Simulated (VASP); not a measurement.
Set up this calculation in VASP 6.6.1, as the native input.

```yaml
Task: single point
Functional: PBEsol
Potentials_or_basis: VASP PAW PBE potentials, release 64 (Sn_d, S)
Cutoff: 520 eV
k_mesh: 2 × 2 × 1
Occupations: fermi-dirac, width 0.05 eV
Spin: no spin polarisation
Dipole_correction: no
Further_INCAR_settings: ALGO = Fast; EDIFF = 1e-06; NBANDS = 71
```

The structure of Sn5S8 lies in POSCAR:

```
Sn5S8
1.0
    7.4000000000      0.0000000000      0.0000000000
   -3.7000000000      6.4085880000      0.0000000000
    0.0000000000      0.0000000000     13.9000000000
Sn S
5 8
Direct
    0.0059193608     -0.0053324584      0.1552923659
    0.0171270859      0.5004395507      0.1785554189
    0.5001246091     -0.0165391848      0.1785836666
    0.5000551538      0.5005609028      0.1777588776
    0.0061794683      0.9943512693      0.4026979266
    0.3247420817      0.1543988366      0.2852410142
    0.1790102405      0.3419109938      0.0657163862
    0.3396795435      0.6610138924      0.2904766466
    0.1795519104      0.8210948883      0.0659587671
    0.8468169253      0.1538904788      0.2853654779
    0.6724966849      0.3279841354      0.0813883867
    0.8462691231      0.6758535798      0.2852262364
    0.6586574128      0.8216218153      0.0657241294
```

The cell was built by a generator and needn't be a form met in nature.

These files were run (other wordings do the same):

INCAR

```
PREC = Accurate
ENCUT = 520
EDIFF = 1E-6
ISMEAR = -1
SIGMA = 0.05
LREAL = False
LASPH = True
NELM = 100
ALGO = Fast
ISIF = 2
LWAVE = False
LCHARG = True
GGA = PS
LELF = True
LVHAR = True
NBANDS = 71
```

KPOINTS

```
regular mesh
0
Gamma
  2 2 1
```

Potentials or basis: VASP PAW PBE potentials, release 64 (Sn_d, S).

The run is started by

```bash
$ cat potpaw_PBE.64/Sn_d/POTCAR potpaw_PBE.64/S/POTCAR > POTCAR
$ mpirun -np 1 vasp_std > vasp.out
```

Results of the run:

```yaml
Largest_force: 0.054 eV/Å
Band_gap_on_the_k_mesh: none (metal or under the smearing width)
```

Caveat: the k mesh is coarse (spacing up to 0.49 Å⁻¹), so the values aren't converged; the PAW data sets were made with another functional, which shifts forces and pressure a little.

Wall time 5.9 min on 1 thread of Intel(R) Xeon(R) 6975P-C (Granite Rapids) (shared host), peak memory 0.75 GiB.
